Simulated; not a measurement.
Computed with DFT PBE, scalar-relativistic, plane waves, PAW. All cells share a 420 eV cutoff and Γ-centred k meshes spaced at most about 0.3 Å⁻¹ (about 0.25 or finer for metals, 2π included). No spin polarisation in the final relaxations.

These are static total energies at zero pressure. All come from trial cells, and lower structures may exist.

**Question.** Which of these relaxed structures of LiSi2 is the lowest in energy?
A.

```xyz
6
Lattice="4.2809 0.0000 0.0000 -2.1404 3.7074 0.0000 0.0000 0.0000 5.6462" Properties=species:S:1:pos:R:3 pbc="T T T"
Li    0.0000    0.0000    1.4115
Li    0.0000    0.0000    4.2346
Si    2.1404    1.2358    0.1927
Si    0.0000    2.4716    3.0157
Si    2.1404    1.2358    2.6304
Si    0.0000    2.4716    5.4535
```

B.

```xyz
6
Lattice="1.9022 -4.0582 0.0000 1.9022 4.0582 0.0000 0.0000 0.0000 5.9431" Properties=species:S:1:pos:R:3 pbc="T T T"
Li    1.9022   -3.7198    1.4858
Li    1.9022    3.7198    4.4573
Si    1.9022   -1.2895    0.2657
Si    1.9022    1.2895    3.2373
Si    1.9022   -1.2895    2.7058
Si    1.9022    1.2895    5.6774
```

**Answer.** B. It has space group Cmcm (No. 63); the next, A, with space group P6_3/mmc (No. 194), lies 14 meV/atom higher. Counting Si atoms around Li (those within 1.25 times the shortest such distance or 1.15 times the sum of covalent radii), the lowest has Li 10 and the next has Li 12. The lowest holds Si–Si nets (shortest 2.44 Å); the next holds Si–Si bonds in all directions (shortest 2.44 Å).

For metals, differences of a few meV/atom aren't resolved. Cells relaxed within their symmetry can be saddle points. The Cmcm cell of LiSi2 came from shaking the P6_3/mmc one. Some candidate types were left out of the draw beforehand, so a known form may be missing.

Run times: of two of the runs behind this (PBE cell relaxation; inputs of 6 atoms), the shorter needed 28 s of wall time and the longer 4.3 min, on one thread of Arm Neoverse V2. Launch command: `dft run input.yaml --threads 1 --pin off --max-ram 2048MiB --backend cpu --events-out ev --progress --plain --runs-dir out`. The hosts were shared, and the program was a development build.
